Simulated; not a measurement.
Level of theory: DFT PBE, scalar-relativistic, plane waves, PAW. Settings: cutoff 420 eV, Γ-centred meshes spaced at most about 0.3 Å⁻¹ (2π included), Gaussian smearing. No spin polarisation.

Temperature and zero-point effects are left out.

Two forms of Al2GaP3 were relaxed alike.

A.

```
Al Ga P
1.0
    -1.94808    5.84212    2.75309
     1.94808   -5.84212    2.75309
     1.94808    5.84212   -2.75309
Al Ga P
2 1 3
Direct
  0.66669 0.99995 0.66674
  0.33320 0.99995 0.33326
  0.99988 0.99988 0.00000
  0.74896 0.24896 0.50000
  0.08372 0.25063 0.83309
  0.41755 0.25063 0.16691
```

B.

```
Al Ga P
1.0
     6.73059    0.00000    0.00000
    -3.36529    5.82886    0.00000
     0.00000    0.00000    6.38872
Al Ga P
4 2 6
Direct
  0.00000 0.00000 0.00039
  0.66674 0.66674 0.49968
  0.33326 0.00000 0.49968
  0.00000 0.33326 0.49968
  0.33333 0.66667 0.00096
  0.66667 0.33333 0.00096
  0.33333 0.66667 0.37584
  0.00000 0.00000 0.37447
  0.66667 0.33333 0.37584
  0.66708 0.66708 0.87417
  0.33292 0.00000 0.87417
  0.00000 0.33292 0.87417
```

Task: Which form is favoured at zero pressure, and by what margin per atom?

Result: A is lower, by 5 meV/atom. A has Al and Ga ordered on zinc blende sites, space group Imm2 (No. 44), 20.9 Å³/atom and a gap of 1.65 eV on its mesh; B has Al and Ga ordered on wurtzite sites, space group P31m (No. 157), 20.9 Å³/atom and a gap of 1.71 eV. In A, Al is surrounded by 4 P at 2.38 Å; Ga is surrounded by 4 P at 2.39 Å; P on a site of symmetry mm2 has 2 Al at 2.38 Å and 2 Ga at 2.39 Å; 1 more site not described. In B, Al on a site of symmetry 3m has 4 P at 2.38–2.39 Å; around Ga lie 4 P at 2.39–2.40 Å; P on a site of symmetry 3 is surrounded by 3 Al at 2.38 Å and 1 Ga at 2.40 Å; 3 more sites not described. Both come from invented guesses. Shaken at random and relaxed again, B came back. Checks on B: no imaginary mode at Γ (other wave vectors untested).

Kohn–Sham gaps at this level usually fall short of measured ones. Cells without such a test can be saddle points.
